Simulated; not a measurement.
Method: DFT PBE, scalar-relativistic, plane waves, PAW. Settings: cutoff 420 eV, Γ-centred meshes spaced at most about 0.3 Å⁻¹, and about 0.25 Å⁻¹ or finer for metals (2π included), Gaussian smearing. No spin polarisation.

These are static total energies at zero pressure.

Compare these two cells of La4LuF3, each relaxed at this level.

1.

Space group I4/mmm (No. 139). a = 3.751 Å, b = 3.751 Å, c = 29.640 Å, α = 90.00°, β = 90.00°, γ = 90.00°
```csv
atom,site,symmetry,x,y,z
La,4e,4mm,0.0000,0.0000,0.1918
La,4e,4mm,0.5000,0.5000,0.0908
Lu,2a,4/mmm,0.0000,0.0000,0.0000
F,4d,-4m2,0.0000,0.5000,0.2500
F,2b,4/mmm,0.5000,0.5000,0.0000
```

2.

Space group P-3m1 (No. 164). a = 3.892 Å, b = 3.892 Å, c = 14.682 Å, α = 90.00°, β = 90.00°, γ = 120.00°
| atom | site | symmetry | x | y | z |
| --- | --- | --- | --- | --- | --- |
| La | 2d | 3m. | 0.3333 | 0.6667 | 0.6021 |
| La | 2d | 3m. | 0.3333 | 0.6667 | 0.1931 |
| Lu | 1a | -3m. | 0.0000 | 0.0000 | 0.0000 |
| F | 2c | 3m. | 0.0000 | 0.0000 | 0.6921 |
| F | 1b | -3m. | 0.0000 | 0.0000 | 0.5000 |

Task: Which is lower in energy, and by how much?

Result: Cell 2 is lower, by 11 meV/atom. Cell 1 has space group I4/mmm (No. 139), 26.1 Å³/atom and no gap on its mesh; cell 2 has space group P-3m1 (No. 164), 24.1 Å³/atom and no gap. Counting F atoms around La and Lu (those within 1.25 times the shortest such distance or 1.15 times the sum of covalent radii; the shortest distance is added where it is long for a bond; a slash parts the counts of unlike sites), cell 1 has La 1/4, Lu 4 and cell 2 has La 3/6, Lu 2 from 4.5 Å. The denser one is the lower, and pressure would at first widen the difference. In cell 1, La on its first site has 4 F at 2.55 Å; Lu is surrounded by 4 F at 2.65 Å, 4 Lu at 3.75 Å and 8 La at 3.78 Å; around F on a site of symmetry -4m2 lie 4 La at 2.55 Å and 4 F at 2.65 Å; 2 more sites not described. In cell 2, La on its first site has 6 F at 2.61–2.70 Å; Lu is surrounded by 6 La at 3.62 Å, 6 Lu at 3.89 Å and 2 F at 4.52 Å; F on a site of symmetry 3m has 3 La at 2.61 Å, 3 La at 2.81 Å, 1 F at 2.82 Å, 6 F at 3.89 Å and 1 Lu at 4.52 Å; 2 more sites not described. Both come from invented guesses. The lowest form computed isn't among them: it has space group P3m1 (No. 156), 27.9 Å³/atom and lies 5 meV/atom below the best shown.

For metals, differences of a few meV/atom aren't resolved. Cells relaxed within their symmetry can be saddle points. Some types were kept out of the candidates beforehand, so the set may lack a known form.
